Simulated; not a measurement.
Level of theory: DFT PBE, scalar-relativistic, plane waves, PAW. Cutoff 420 eV, Γ-centred meshes of about 0.25 Å⁻¹ or finer for metals and 0.3 Å⁻¹ for insulators (2π included), Gaussian smearing. No spin polarisation.

A search over trial structures of SiGe₇ gave this relaxed cell.

```
Si Ge
1.0
     4.04500    0.00000    0.00000
     0.00000    4.04500    0.00000
     0.00000    0.00000   11.43565
Si Ge
1 7
Cartesian
  0.0000 0.0000 0.0000
  0.0000 2.0225 10.0598
  2.0225 2.0225 8.6087
  2.0225 0.0000 7.1641
  0.0000 0.0000 5.7178
  2.0225 0.0000 1.3759
  2.0225 2.0225 2.8269
  0.0000 2.0225 4.2716
```

Question: Is this structure dynamically stable?

Answer: As far as tested, yes. The phonons at Γ show no imaginary mode. (Phonon run: 10×10×4 k mesh, Gaussian smearing of 0.01 eV.) After random moves of the atoms it relaxes back. Other q points weren't tested. The optical modes at Γ run from 68 to 368 cm⁻¹. Si is surrounded by 4 Ge at 2.45 Å; around Ge on a site of symmetry 2mm lie 2 Si at 2.45 Å and 2 Ge at 2.49 Å; Ge on a second site of symmetry 2mm has 4 Ge at 2.49 Å; Ge on a third site of symmetry 2mm is surrounded by 4 Ge at 2.49 Å; 1 more site not described.

Phonons of metals hang on the k mesh and the smearing.

Wall time of the runs, where recorded: PBE cell relaxation (8 atoms), 4.4 min on one thread; PBE phonon run, 10 min on 3 threads. They ran on Intel Xeon Platinum 8259CL (Skylake/Cascade Lake). The times give a sense of scale, and aren't a controlled comparison. The hosts were shared with other jobs. The program was a development build.
